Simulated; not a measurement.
**Calculated with an electronic-structure code: Na$_{5}$SO$_{2}$, settings compared**

The input file (plane waves):

```yaml
crystal:
  lattice:
    - [4.614468, -0.011351, 0.003305]
    - [-0.011351, 4.586561, 0.042276]
    - [0.005872, 0.075118, 8.265605]
  atoms:
    - { symbol: O, position: [0.009794, 0.003621, 0.246641], spin: 0.6 }
    - { symbol: O, position: [0.008691, 0.985117, 0.789293], spin: 0.7 }
    - { symbol: Na, position: [0.015412, 0.469789, 0.244156] }
    - { symbol: Na, position: [0.433116, 0.996807, 0.245003] }
    - { symbol: Na, position: [0.014082, 0.487355, 0.734704] }
    - { symbol: Na, position: [0.533793, 0.997509, 0.748843] }
    - { symbol: S, position: [0.500626, 0.486931, 0.499148], spin: 0.4 }
    - { symbol: Na, position: [0.996323, 0.010695, 0.493549] }
kpoints:
  mp_grid: { grid: [4, 4, 2], shift: [0.5, 0.5, 0.0] }
magnetization:
  spin_polarized: true
scf:
  occupations: { method: fermi_dirac }
hamiltonian:
  pseudopotentials: { kind: paw }
  xc: pbe
total_charge: 1
basis:
  ecutwfc: 420
output:
  forces: true
  stress: true
  eigenvalues: true
```

The command:

```bash
dft run input.yaml --threads 1 --pin off --max-ram 2560MiB --backend cpu --events-out ev --progress --plain --runs-dir out
```

Origin of the cell: a cell with a point defect, so it need not be a known compound.

The smearing width isn't typed, so it takes its default of 0.1 eV.

Output of this run (shortened):

```
SCF iter   1: F=—  HF=-9480.016318 eV  Δρ=7.48e-2  dr2=3.39e1  dr2_m=8.10e-1  M=1.956 μB ∫|m|=2.116 μB
SCF iter   2: F=—  HF=-9476.100002 eV  Δρ=7.03e-2  dr2=2.31e1  dr2_m=1.16e0  M=1.777 μB ∫|m|=1.950 μB  defer=85
SCF iter   3: F=—  HF=-9474.963425 eV  Δρ=5.72e-2  dr2=1.75e1  dr2_m=9.91e-1  M=1.988 μB ∫|m|=2.121 μB  defer=79
SCF iter   4: F=—  HF=-9473.256083 eV  Δρ=2.15e-2  dr2=3.64e0  dr2_m=9.07e-2  M=1.827 μB ∫|m|=1.890 μB  defer=93
SCF iter   5: F=—  HF=-9473.138704 eV  Δρ=2.14e-2  dr2=3.73e0  dr2_m=1.43e-1  M=1.993 μB ∫|m|=2.057 μB  defer=100
[… 17 lines left out …]
SCF iter  23: F=—  HF=-9472.335516 eV  Δρ=9.57e-5  dr2=4.34e-5  dr2_m=2.90e-6  M=1.984 μB ∫|m|=2.063 μB  defer=110
SCF iter  24: F=—  HF=-9472.335516 eV  Δρ=5.63e-5  dr2=1.61e-5  dr2_m=9.32e-7  M=1.984 μB ∫|m|=2.063 μB  defer=110
SCF iter  25: F=—  HF=-9472.335516 eV  Δρ=1.31e-5  dr2=7.20e-7  dr2_m=8.28e-8  M=1.984 μB ∫|m|=2.063 μB  defer=110
SCF iter  26: F=—  HF=-9472.335516 eV  Δρ=1.45e-5  dr2=1.09e-6  dr2_m=6.47e-8  M=1.984 μB ∫|m|=2.063 μB  defer=110
SCF iter  27: F=-9472.335516 eV  HF=-9472.335516 eV  Δρ=2.02e-6  dr2=6.10e-8  dr2_m=1.20e-9  M=1.984 μB ∫|m|=2.063 μB
SCF 1 converged in 27 iterations: F = -9472.335516 eV  dr2 = 6.10e-8
SCF converged after 27 iterations
Magnetization: 1.9842 μB (31.9921 up, 30.0079 down)
Absolute magnetization: 2.0635 μB (∫|ρ↑−ρ↓|, with the PAW one-centre terms)
Spin contamination: 0.0142 ħ² per cell (⟨S²⟩ above its minimum at these occupations)
Per-site moments (μB) at R_I (Å): [(0.559828, 0.805962), (0.685500, 0.914959), (-0.000747, 0.881907), (0.001807, 0.805962), (-0.001627, 0.963442), (-0.001306, 0.914959), (0.440893, 1.225047), (0.005843, 0.842591)]
Free energy (F): -9472.335516 eV
Harris-Foulkes:  -9472.335516 eV  (|F-HF|=2.84e-8)
Internal energy: -9472.129000 eV  (E = F + TS)
E sigma→0 (E₀):  -9472.232258 eV
Entropy (-TS):   -0.206516 eV (-25.814 meV/atom)
Fermi energy:    1.134821 eV
--- Per-component energies (eV) ---
  E_band       = -1178.943972
  E_kinetic    = 1051.241571
  E_local      = -8550.678469  (includes V_loc(G=0)·N_el)
  E_nonlocal   = 701.345663
  E_hartree    = 3204.925792
  E_xc         = -433.140123
  E_vxc        = -517.460076  (∫ρ·V_xc dr)
  E_paw        = -2230.440890  (= ΣΔE_a)
  E_vpaw       = -273.242510  (= ΣTr[D̂ρ^β])
  E_aug_tail   = 0.004555  (compensation charges beyond the density's cutoff)
  E_ewald      = -3215.387100
  E_smearing   = -0.206516  (= −TS)
  E_deformation_potential = 9.071067  (in the stress; not in F)
[… 5 lines left out …]
  atom   4  Na     2.630352    -0.184155    -0.111170
  atom   5  Na     0.065008     0.079397     0.290868
  atom   6  Na    -0.609284    -0.075375     0.188507
  atom   7  S     -0.009782    -0.016281     0.009205
  atom   8  Na    -0.154240    -0.163314     1.066006
  max |Σ_I F_I| component: 2.61e-4 eV/Å
--- Stress (GPa, compression-positive) ---
        5.461897      -0.150711      -0.818908
       -0.150711       3.363617      -0.203249
       -0.818907      -0.203248       4.424542
  P = ⅓ Tr σ = 4.4167 GPa (44.167 kbar)
```

The same input was run again with these changes:

1. `hamiltonian.pseudopotentials` { kind: paw } → { kind: paw, source: jth }
2. `basis.ecutwfc` 420 → "25.7 Ry"
3. `hamiltonian.pseudopotentials` { kind: paw } → { kind: nc, accuracy: standard }; `hamiltonian.dispersion` default → d4
4. `hamiltonian.hubbard` default → { sites: [{ species: Na, l: f, u_eff: 30.0 }] }; `scf.max_iter` default → 50

```
 run            end  SCF iterations  P (GPa)  max force component (eV/Å)  gap on mesh (eV)  moment (μB)  ΔE(σ→0) (meV/atom)
base      converged              27        –                       2.630              none         1.98                   0
   1      converged              32        –                       2.753              none         1.98                   –
   2      converged              27        –                       2.625              none         1.98               23.72
   3      converged              27        –                       3.249              none         1.99                   –
   4  input refused               0        –                           –                 –            –                   –
```

Energies are compared only where functional, datasets, charge and starting cell are the same.

Not properties of the system: run 2 (too coarse or loose: `basis.ecutwfc` = "25.7 Ry").

Caveats of the base run: charged cell with a uniform background, whose pressure depends on convention; one start, so the magnetic state may not be the lowest; the k mesh is coarse if the cell is a metal.

Run 1: the cutoff lies below the datasets' advice.
Run 2: the cutoff lies below the datasets' advice.
Run 3: the cutoff lies below the datasets' advice.

The base run ran for 33 s on 1 thread of AMD EPYC 7R43 64-Core Processor (Zen 3) (shared host), peak memory 0.53 GiB, from the program's own first density.
